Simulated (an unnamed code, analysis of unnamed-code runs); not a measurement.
# Reproducing a measured zero-phonon line: N3V centre in diamond, part 2 of 3

How near does this set-up come to the measured zero-phonon line? Subject: N3V centre in diamond. Set-up: PBEsol, 64-site cell, PBEsol lattice, 420 eV, k: the zone centre alone. The model is a cell of 64 host atoms with 1 site emptied, N put on another atom's site, N put on another atom's site and N put on another atom's site. The excitation energy is a difference of total energies with one electron moved up within one spin channel. A local or semilocal functional is the cheapest first rung.

unnamed code; PBEsol, 64-site cell, PBEsol lattice, 420 eV, k: the zone centre alone.

So far, integral of the absolute spin density (μB): step 2 (relaxation, charge 0) 1.14.

### 3. Ground state

Both spins' levels are needed to pick the two between which the electron moves, so the ground state is solved with empty bands.

This step: plane-wave PAW DFT, PBEsol; single point of a defect supercell.

File ground/input.yaml:

```yaml
crystal:
  lattice:
    - [7.10761702, 0.0, 0.0]
    - [0.0, 7.10761702, 0.0]
    - [0.0, 0.0, 7.10761702]
  atoms:
    - { symbol: C, position: [-0.00081499, -0.000898036, 0.249893285] }
    - { symbol: C, position: [-0.001216094, 0.249977762, -0.001406027] }
    - { symbol: C, position: [0.250065188, -0.001297269, -0.001405007] }
    - { symbol: "N", position: [0.240140049, 0.240060689, 0.238046405] }
    - { symbol: C, position: [0.127199309, 0.127115847, 0.369324454] }
    - { symbol: C, position: [0.12593841, 0.369508771, 0.125762486] }
    - { symbol: C, position: [0.369593657, 0.125856879, 0.125768212] }
    - { symbol: C, position: [0.000744072, 0.000657598, 0.749375063] }
    - { symbol: C, position: [0.003500884, 0.252849515, 0.497185451] }
    - { symbol: C, position: [0.252930987, 0.003414232, 0.497183076] }
    - { symbol: C, position: [0.252933623, 0.252848094, 0.746617912] }
    - { symbol: C, position: [0.125598389, 0.125512862, 0.872866467] }
    - { symbol: C, position: [0.127201524, 0.380709706, 0.622916062] }
    - { symbol: C, position: [0.3807895, 0.127117014, 0.622918093] }
    - { symbol: C, position: [0.375016296, 0.374929008, 0.875148276] }
    - { symbol: C, position: [0.002779995, 0.497363393, 0.252670596] }
    - { symbol: C, position: [5.5518e-05, 0.749373227, 0.000659779] }
    - { symbol: C, position: [0.250768889, 0.497940993, 0.001775854] }
    - { symbol: C, position: [0.25076944, 0.748256085, 0.252090514] }
    - { symbol: C, position: [0.125939702, 0.624268098, 0.38052433] }
    - { symbol: C, position: [0.124721185, 0.873582581, 0.125584772] }
    - { symbol: C, position: [0.375412221, 0.622989203, 0.127042649] }
    - { symbol: C, position: [0.375014939, 0.874885731, 0.375102168] }
    - { symbol: C, position: [-0.000812731, 0.50013901, 0.750931865] }
    - { symbol: C, position: [-0.001215407, 0.751437772, 0.500053369] }
    - { symbol: "N", position: [0.240143098, 0.511992147, 0.50998028] }
    - { symbol: C, position: [0.250064059, 0.751439861, 0.751332052] }
    - { symbol: C, position: [0.124721405, 0.62444793, 0.876450519] }
    - { symbol: C, position: [0.12559632, 0.877165711, 0.624518094] }
    - { symbol: C, position: [0.369594732, 0.624271035, 0.624179915] }
    - { symbol: C, position: [0.374837133, 0.875014717, 0.875019139] }
    - { symbol: C, position: [0.497447187, 0.002695667, 0.252670294] }
[... 8 lines left out ...]
    - { symbol: "N", position: [0.512073303, 0.240054522, 0.509972795] }
[... 14 lines left out ...]
    - { symbol: C, position: [0.497449185, 0.497362686, 0.747338499] }
    - { symbol: C, position: [0.498027516, 0.748257079, 0.49934903] }
    - { symbol: C, position: [0.748339234, 0.497941478, 0.49934667] }
    - { symbol: C, position: [0.749458009, 0.749373927, 0.750063641] }
    - { symbol: C, position: [0.624196982, 0.624112626, 0.873969399] }
    - { symbol: C, position: [0.624532346, 0.873583205, 0.625397432] }
    - { symbol: C, position: [0.873664401, 0.624447072, 0.625397079] }
    - { symbol: C, position: [0.874886355, 0.87480019, 0.875231971] }
basis:
  ecutwfc: 420
  xc_grid: 2
hamiltonian:
  xc: pbesol
kpoints:
  mp_grid: { grid: [1, 1, 1] }
magnetization:
  spin_polarized: true
  initial_magnetization: 1
  spin_locking: { lock_magnetization: hard }
scf:
  occupations: { method: fermi_dirac, width: 0.01 }
  max_iter: 120
  n_extra_bands: 20
  lower_state_search: "off"
output:
  forces: true
  eigenvalues: true
  eigenstates: { localisation: true }
checkpoint:
  read: "../relax.run"
  write: "../ground.run"
  compress: false
  write_wavefunctions: true
  write_every: 100000
```

Started as:

```
dft run input.yaml --threads 2 --pin off --max-ram 3768MiB --backend cpu --events-out ev --progress --plain --runs-dir out
```

Numbers of over 12 decimals in the logs are rounded to 6 here.

Log:

```text
[...]
Warning: the atoms were moved onto the symmetric positions of the space group found under crystal.symmetry.tolerance 1.0e-5 (fractional; [...]
Warning: the band count 148 (scf.n_extra_bands) hosts the net moment |M| = 1.0000 μB (N_el = 255) but caps the reachable moment at 2·n_bands − N_el = 41.0000 μB, below the 191 bands that the automatic rule leaves for it — a moment growing past the seed, or [...]
Warning: checkpoint.read: the run can stay near the saved state's solution: 45 site(s) moved relative to the saved geometry (max |Δs| = 4.105e-6 fractional); [...]
[...]
Crystal: 63 atoms, lattice volume = 359.064 Å³
Basis set: ecut = 420 eV, 7075 PW (Γ), exchange–correlation on 96×96×96 points (8 copies of the dense FFT grid, shifted against one another)
Bands: 148, of which v1, the nominal top of the filled ones, is band 128 counted from 1 (127 counted from 0)
Symmetry: 6 space group operations
[...]
Fermi energy:    14.960170 (↑ 15.834104, ↓ 14.591497) eV
[...]
--- Forces (eV/Å), atoms counted from 1 ---
  atom   1  C     -0.00007369    -0.00007369     0.00039732
  atom   2  C     -0.00018744     0.00077625     0.00053767
  [... 1 atom left out ...]
  atom   4  N     -0.00055453    -0.00055453     0.00230732
  atom   5  C     -0.00037249    -0.00037249    -0.00066326
  atom   6  C      0.00048860    -0.00003593    -0.00101378
  atom   7  C     -0.00003593     0.00048860    -0.00101378
  [... 5 atoms left out ...]
  atom  13  C     -0.00037249     0.00066326     0.00037249
  atom  14  C      0.00066326    -0.00037249     0.00037249
  [... 5 atoms left out ...]
  atom  20  C      0.00048860     0.00101378     0.00003593
  [... 5 atoms left out ...]
  atom  26  N     -0.00055453    -0.00230732     0.00055453
  [... 14 atoms left out ...]
  atom  41  N     -0.00230732    -0.00055453     0.00055453
  [... 6 atoms left out ...]
  atom  48  C      0.00041031     0.00041031    -0.00041031
  [... 15 atoms left out ...]
  max |Σ_I F_I| component: 9.82e-6 eV/Å
--- Band table (eV) ---
[...]
[key lines of the parts left out:]
SCF converged after 3 iterations
Magnetization: 1.0000 μB (128.0000 up, 127.0000 down)
Free energy (F): -15926.026990 eV
```

It took 2.6 s on 2 threads of Intel Xeon 6975P-C (Granite Rapids), shared host; peak memory 0.6 GiB; 4.8 s of CPU time.

Reading the cycles: dr2 is the Hartree energy of the density residual (eV), the measure of convergence; HF is the Harris–Foulkes estimate of the energy, which meets the free energy F at convergence.

This step gave:

- free energy: -15926.0270 eV
- total moment: 1 μB
- integral of the absolute spin density: 1.145 μB
- spin contamination: 0.003056

States next to the filling edge at the first k-point, on the run's own zero (eigenstates.tsv). The participation number counts the atoms that a state is spread over, of 63; bands count from 0.

```tsv
spin	band	energy (eV)	occupation	participation	largest share on	share
down	121	10.747	1.00	10.6	N4	0.17
down	122	12.133	1.00	18.1	N41	0.18
down	123	12.133	1.00	18.1	N26	0.19
down	124	12.663	1.00	53.1	C48	0.05
down	125	13.642	1.00	15.1	N41	0.22
down	126	13.642	1.00	15.1	N26	0.18
down	127	15.534	0.00	4.3	C48	0.47
down	128	17.311	0.00	51.8	C12	0.03
down	129	17.426	0.00	51.5	C14	0.04
down	130	17.426	0.00	51.5	C13	0.04
down	131	17.587	0.00	53.0	C60	0.03
up	122	12.095	1.00	17.4	N41	0.17
up	123	12.095	1.00	17.4	N4	0.20
up	124	12.470	1.00	35.6	C48	0.12
up	125	13.601	1.00	15.9	N26	0.16
up	126	13.601	1.00	15.9	N4	0.21
up	127	14.387	1.00	5.6	C48	0.40
up	128	17.282	0.00	51.9	C5	0.03
up	129	17.418	0.00	52.0	C14	0.04
up	130	17.418	0.00	52.0	C13	0.04
up	131	17.576	0.00	53.3	C60	0.03
up	132	17.576	0.00	53.3	C53	0.03
```

Under PBEsol at the zone centre alone, the highest filled state is spin up, spread over 6 of 63 atoms, and the lowest empty one, 1.15 eV above it, is spin down, spread over 4 of 63 atoms.

The largest moments in the atoms' spheres: C48 0.30, C50 0.03, C49 0.03, C51 0.03, N4 0.02, N26 0.02 μB.

### 4. Excited state at the ground state's structure

One electron is moved to the upper level and held there by its overlap; at the ground state's structure the energy difference is the vertical absorption.

This step: plane-wave PAW DFT, PBEsol; single point of a defect supercell.

excited/input.yaml, as its differences from ground/input.yaml of step 3:

```diff
@@ -61,4 +61,9 @@
 scf:
-  occupations: { method: fermi_dirac, width: 0.01 }
-  max_iter: 120
+  occupations:
+    method: fermi_dirac
+    width: 0.01
+    excite:
+      from: { channel: down, k: 0, band: v2, track: overlap }
+      to: { channel: down, k: 0, band: v1, track: overlap }
+  max_iter: 150
   n_extra_bands: 20
@@ -67,7 +72,5 @@
   forces: true
-  eigenvalues: true
-  eigenstates: { localisation: true }
 checkpoint:
-  read: "../relax.run"
-  write: "../ground.run"
+  read: "../ground.run"
+  write: "../excited.run"
   compress: false
```

Log:

```text
[...]
Crystal: 63 atoms, lattice volume = 359.064 Å³
Basis set: ecut = 420 eV, 7075 PW (Γ), exchange–correlation on 96×96×96 points (8 copies of the dense FFT grid, shifted against one another)
Bands: 148, of which v1, the nominal top of the filled ones, is band 128 counted from 1 (127 counted from 0)
Symmetry: 6 space group operations
[...]
k-points: 1
Excitation: hole v2 ↓ at k 0, (0, 0, 0); particle v1 ↓ at k 0, (0, 0, 0); 1.000000e0 electrons a cell; the bands as a deck names them, k counted from 0 among the points solved; in brackets its point in fractional reciprocal coordinates
[...]
SCF iter   3: F=—  HF=-15924.135583 eV  |F-HF|=—  |Δ(HF+E_count)|=         —  Δρ=1.80e-2 (↑1.31e-7 ↓1.80e-2)  dr2=2.11e0  dr2_m=2.67e-1  M=1.000 μB ∫|m|=1.136 μB  β_m=0.65  ethr=1.00e-12  ⟨swp⟩=2.0  Hψ=528  notcnv=0
[...]
--- Forces (eV/Å), atoms counted from 1 ---
  atom   1  C     -0.18096742    -0.18096742     0.12599130
  atom   2  C     -0.18262180    -0.28913403     0.11278474
  [... 1 atom left out ...]
  atom   4  N     -0.55277410    -0.55277410     0.16805242
  atom   5  C      0.21189415     0.21189415    -0.04909773
  atom   6  C      0.32308837     0.45285129     0.09618889
  atom   7  C      0.45285129     0.32308837     0.09618889
  [... 5 atoms left out ...]
  atom  13  C      0.21189415     0.04909773    -0.21189415
  atom  14  C      0.04909773     0.21189415    -0.21189415
  [... 5 atoms left out ...]
  atom  20  C      0.32308837    -0.09618889    -0.45285129
  [... 5 atoms left out ...]
  atom  26  N     -0.55277410    -0.16805242     0.55277410
  [... 14 atoms left out ...]
  atom  41  N     -0.16805242    -0.55277410     0.55277410
  [... 6 atoms left out ...]
  atom  48  C     -0.38295917    -0.38295917     0.38295917
  [... 15 atoms left out ...]
  max |Σ_I F_I| component: 7.64e-6 eV/Å
--- Band table (eV) ---
[...]
[key lines of the parts left out:]
Converged-ψ floor refinement (derivative, response, wavefunction or occupation consumer): ⟨swp⟩=2.0  Hψ=728  notcnv=0
SCF converged after 11 iterations
Magnetization: 1.0000 μB (128.0000 up, 127.0000 down)
Free energy (F): -15923.910013 eV
Fermi energy:    16.530734 (↑ 16.531082, ↓ 14.936028) eV  (of the remaining states, beside the excitation)
```

Elapsed: 3.6 s, on 2 threads; peak memory 0.62 GiB.

Read from the output:

```yaml
free_energy: -15923.9100 eV
total_moment: 1 μB
integral_of_the_absolute_spin_density: 1.046 μB
spin_contamination: 6.25e-4
```

Between step 3 and this run (other occupations) the value for the integral of the absolute spin density moves from 1.14 μB to 1.05 μB (-9 %).

### 5. Relaxation in the excited state

The zero-phonon line joins two minima, so the atoms are relaxed with the electron held in the upper level.

This step: plane-wave PAW DFT, PBEsol; Delta-SCF with one electron moved between two levels, relaxation of all atoms.

excited_relax/input.yaml, as its differences from excited/input.yaml of step 4:

```diff
@@ -74,3 +74,3 @@
   read: "../ground.run"
-  write: "../excited.run"
+  write: "../excited_relax.run"
   compress: false
@@ -78 +78,5 @@
   write_every: 100000
+relax:
+  f_tol: 0.02
+  max_steps: 50
+  escape_saddle: false
```

Log:

```text
[...]
Crystal: 63 atoms, lattice volume = 359.064 Å³
Basis set: ecut = 420 eV, 7075 PW (Γ), exchange–correlation on 96×96×96 points (8 copies of the dense FFT grid, shifted against one another)
Bands: 148, of which v1, the nominal top of the filled ones, is band 128 counted from 1 (127 counted from 0)
Symmetry: 6 space group operations
[...]
k-points: 1
[...]
SCF iter  11: F=-15923.910013 eV  HF=-15923.910013 eV  |F-HF|=2.04e-9  |Δ(HF+E_count)|=   1.93e-9  Δρ=6.80e-7 (↑6.80e-7 ↓5.22e-7)  dr2=5.12e-9  dr2_m=1.37e-10  M=1.000 μB ∫|m|=1.046 μB  ethr=2.88e-11  ⟨swp⟩=1.5  Hψ=839  notcnv=0
[...]
SCF 1 converged in 11 iterations: F = -15923.910013 eV  dr2 = 5.12e-9
[...]
relax step   1: F+E_penalty+E_count = -15923.91001301 eV  Δ(F+E_penalty+E_count) = +0.000e0 eV  max|allowed force component| = 1.160e0 eV/Å  Δτ_max = 0.0000 Å  (11 SCF iters, accepted)
[...]
--- Band table (eV) ---
[...]
--- Relaxed structure (4 steps of the walk, 4 accepted, 0 SCFs on fresh bases) ---
  F+E_penalty+E_count = -15924.04372858 eV   max|allowed force component| = 1.412e-2 eV/Å
  atoms:
    - { symbol: C, position: [-0.001321, -0.001405, 0.250350] }
    - { symbol: C, position: [-0.001339, 0.249834, -0.000940] }
    [... 1 atom left out ...]
    - { symbol: N, position: [0.237465, 0.237381, 0.238257] }
    - { symbol: C, position: [0.126931, 0.126847, 0.369665] }
    - { symbol: C, position: [0.127103, 0.370613, 0.126699] }
    - { symbol: C, position: [0.370697, 0.127019, 0.126699] }
    [... 5 atoms left out ...]
    - { symbol: C, position: [0.126931, 0.380369, 0.623187] }
    - { symbol: C, position: [0.380453, 0.126847, 0.623187] }
    [... 5 atoms left out ...]
    - { symbol: C, position: [0.127103, 0.623334, 0.379421] }
    [... 5 atoms left out ...]
    - { symbol: N, position: [0.237465, 0.511777, 0.512652] }
    [... 14 atoms left out ...]
    - { symbol: N, position: [0.511861, 0.237381, 0.512652] }
    [... 6 atoms left out ...]
    - { symbol: C, position: [0.509668, 0.509584, 0.240450] }
    [... 15 atoms left out ...]
[key lines of the parts left out:]
SCF converged after 7 iterations
Magnetization: 1.0000 μB (128.0000 up, 127.0000 down)
Free energy (F): -15924.043729 eV
```

Elapsed: 11 s, on 2 threads; peak memory 0.66 GiB.

Relaxation path:

```tsv
step	energy less that of the first step (eV)	largest force component (eV/Å)
1	0.0000	1.1603
2	-0.1129	0.3079
3	-0.1331	0.0554
4	-0.1337	0.0141
```

The run keeps the 6 symmetry operations that it works with, so distortions that break them were not tested.

The atoms that moved most (Å):

```tsv
atom	dx	dy	dz	length
C48	-0.019	-0.019	0.019	0.032
C22	0.029	0.002	-0.002	0.029
C52	0.002	0.002	-0.029	0.029
C37	0.002	0.029	-0.002	0.029
N4	-0.019	-0.019	0.001	0.027
N41	-0.002	-0.019	0.019	0.027
N26	-0.019	-0.002	0.019	0.027
C6	0.008	0.008	0.007	0.013
```

Neighbours of the ideal centre at the end:

```tsv
atom	distance (Å)
C48	1.657
N4	1.690
N26	1.691
N41	1.691
C6	2.494
C20	2.494
C5	2.494
C13	2.494
C7	2.494
C30	2.495
C14	2.495
C36	2.495
C45	2.495
C22	2.495
C37	2.496
C52	2.496
```

This step gave:

- free energy: -15924.0437 eV
- total moment: 1 μB
- integral of the absolute spin density: 1.048 μB
- spin contamination: 6.26e-4

The relaxation ends 2.1 meV an atom lower, with a largest force component of 0.014 eV/Å.

(Part 2 of 3 ends here.)

[Logs are printed without paths, hosts, clocks, repeated set-up lines and the standing remarks that a program may print on its own settings, such as how far it seeks lower states.]

[Hosts, paths, dates, database ids (printed as entryN), source tags and the programs' standing remarks are cut or masked in the printed files.]

[For some hosts the program warned that the k-mesh of the response run may be too coarse for force constants and the static dielectric constant; such warnings are not shown here.]
